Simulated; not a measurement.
## Which arrangement of a defect in cubic perovskite NaTaO3 is lowest?

Calculated with an electronic-structure code (density functional theory, PAW, plane waves); no spin–orbit coupling unless a column names it. Supercell Zn2Na6Ta8O24, charge 0, a = 7.890 Å, b = 7.890 Å, c = 7.890 Å, α = 90.00°, β = 90.00°, γ = 90.00°, the single k point (¼, ¼, ¼). All starts hold the same atoms, so total energies compare directly. Each was relaxed with PBEsol in a fixed cell; other functionals are single points on PBEsol atoms.

Starts (places in fractions of the cell):
- start 1: Zn started on a Na site and Zn started on a Na site, 6.83 Å apart at the start at (0.500, 0.500, 0.500; 0.000, 0.000, 0.000)
- start 2: Zn started on a Na site and Zn started on a Na site, 5.58 Å apart at the start at (0.500, 0.500, 0.500; 0.000, 0.000, 0.500)
- start 3: Zn started on a Na site and Zn started on a Na site, 3.95 Å apart at the start at (0.500, 0.500, 0.500; 0.000, 0.500, 0.500)

Problem. Which start is likely to end lowest, and by about how much?

Solution. PBEsol: start 3, by 1.15 eV over the next; HSE06: start 3, by 1.28 eV over the next of those run.

```tsv
start	PBEsol energy above the lowest (eV)	HSE06 energy above the lowest (eV)	moment (μB, PBEsol)	nearest atoms at the end (Å)
start 1	1.15	1.28	0 (no spin)	O 2.52, O 2.64, O 2.68, O 2.71
start 2	1.39	–	0 (no spin)	O 2.05, O 2.06, O 2.12, O 2.63
start 3	0.00	0.00	0 (no spin)	O 2.06, O 2.07, Zn 2.20, O 2.32
```

The functionals agree on the lowest. By HSE06 the Boltzmann weight of the second against the lowest is about 4e-07 at 1000 K, before site counts and vibrations. By HSE06, against the pair started farthest apart (start 1), the nearest (start 3) lies 1.28 eV lower; the far pair isn't yet free of its partner and images. In start 3 an atom moved over 1.2 Å, so the end is another structure than the start's name says.

Nearest atoms count from the first placed atom, else from the first vacant site. Each end is a point of small forces, not tested as a minimum, and a lower structure may exist that no start reached. The ideal cubic host may itself distort, and open points of one kind can be equal by symmetry.

Cost: 5 timed runs behind this (inputs of 40 atoms) needed 72 s to 2.3 min of wall time each (median 86 s), on 7 threads of Arm Neoverse V2. Among them: PBEsol relaxation (2 runs), 72 to 87 s each; HSE06 single point (2 runs), 75 to 86 s each. Launch command: `dft run in.yaml --threads 7 --pin off --max-ram 13300MiB --runs-dir r --events-out ev --progress --plain`. The times give a sense of scale, and aren't a controlled comparison. The machines were shared with other jobs. The program was a development build.
